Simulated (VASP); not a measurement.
Here is a VASP 6.6.1 calculation.

The input INCAR:

```
PREC = Accurate ; ENCUT = 520
EDIFF = 1E-6 ; ISMEAR = 0
SIGMA = 0.05 ; LREAL = F
LASPH = T ; NELM = 100
ALGO = Normal ; ISIF = 2
LWAVE = F ; LCHARG = T
LDIPOL = T ; IDIPOL = 3
DIPOL = 0.5 0.5 0.257 ; GGA = PE
IVDW = 12 ; LELF = T
LVHAR = T ; LVACPOTAV = T
NBANDS = 16
```

Contents of KPOINTS:

```
regular mesh
0
Gamma
  9 9 1
```

The input POSCAR:

```
ZnO
1.0
    3.2707357444      0.0000000000      0.0000000000
   -1.6353678722      2.8325402437      0.0000000000
    0.0000000000      0.0000000000     17.5000000000
Zn O
1 1
Direct
    0.3333333333      0.6666666667      0.2571428571
    0.6666666667      0.3333333333      0.2571428571
```

Potentials or basis: VASP PAW PBE potentials, release 64 (Zn, O).

Run with:

```console
$ cat potpaw_PBE.64/Zn/POTCAR potpaw_PBE.64/O/POTCAR > POTCAR
$ mpirun -np 1 vasp_std > vasp.out
```

Question: What does it give for the ionisation potential of the upper face?

Answer: 5.17 eV.

Question: Predict the band gap on the k mesh.

Answer: 1.66 eV, direct.

Question: What does it give for the dispersion energy per atom?

Answer: -0.082 eV.

Time and hardware: the PBE+D3(BJ) single point behind this (2 atoms in its input) needed 28 s (wall time) on one MPI rank of AMD EPYC 9R45 (Zen 5). The host was shared with other jobs, which can slow a run.
